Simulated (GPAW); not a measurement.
GaF:

```xyz
2
Lattice="0.0000 2.5770 2.5770 2.5770 0.0000 2.5770 2.5770 2.5770 0.0000" Properties=species:S:1:pos:R:3 pbc="T T T"
Ga    1.2885    1.2885    1.2885
F     0.0000    0.0000    0.0000
```

The cell was built by a generator and needn't be a form met in nature.

* Program: GPAW 26.7.0
* Task: relaxation of cell and atoms
* Functional: PBEsol
* Potentials or basis: PAW data sets generated in the run's folder for this functional
* Cutoff: 800 eV
* Basis: pw
* k mesh: 9 × 9 × 9
* Occupations: fermi-dirac, width 0.05 eV
* Spin: no spin polarisation

At the start: pressure 9.3 GPa; volume 17.11 Å³/atom.

**Question.** Where does the relaxation end?

**Answer.** Over 18 steps the energy falls by 102.3 meV/atom and the volume is 20.50 Å³/atom (+19.8 %); space group F-43m (No. 216, to 0.05 Å).

Step by step:
```tsv
step	energy change (eV)	largest force (eV/Å)	pressure (GPa)	volume (Å³)
1	0.0000	0.0000	9.28	34.23
2	-0.0312	0.0000	8.26	34.74
3	-0.0823	0.0000	6.47	35.74
4	-0.1377	0.0000	4.27	37.16
5	-0.1815	0.0000	2.06	38.93
6	-0.2041	0.0000	0.09	40.94
7	-0.2045	0.0000	-1.50	43.06
8	-0.2045	0.0000	-1.48	43.03
9	-0.2049	0.0000	-1.43	42.96
10	-0.2052	0.0000	-1.37	42.87
11	-0.2057	0.0000	-1.29	42.74
12	-0.2062	0.0000	-1.18	42.59
13	-0.2065	0.0000	-1.06	42.41
14	-0.2069	0.0000	-0.92	42.22
15	-0.2069	0.0000	-0.74	41.98
16	-0.2067	0.0000	-0.53	41.69
17	-0.2061	0.0000	-0.27	41.36
18	-0.2045	0.0000	0.04	40.99
```

Final structure:
```
Ga F
1.0
     0.00000    2.73671    2.73671
     2.73671    0.00000    2.73671
     2.73671    2.73671    0.00000
Ga F
1 1
Direct
  0.25000 0.25000 0.25000
  0.00000 0.00000 0.00000
```

Caveat: the data sets keep Ga 3d, Li 1s and Be 1s frozen, and some such compounds lay over 1.5 % in volume off other programs; the real-space grid changes only in steps as the cell moves; the volume moved by over 15 % at a fixed basis, so the end points are rough.

Time and hardware: the PBEsol cell relaxation behind this (2 atoms in its input) needed 4.1 min (wall time) on one thread of Arm Neoverse V2. The host was shared, so the time is rough.
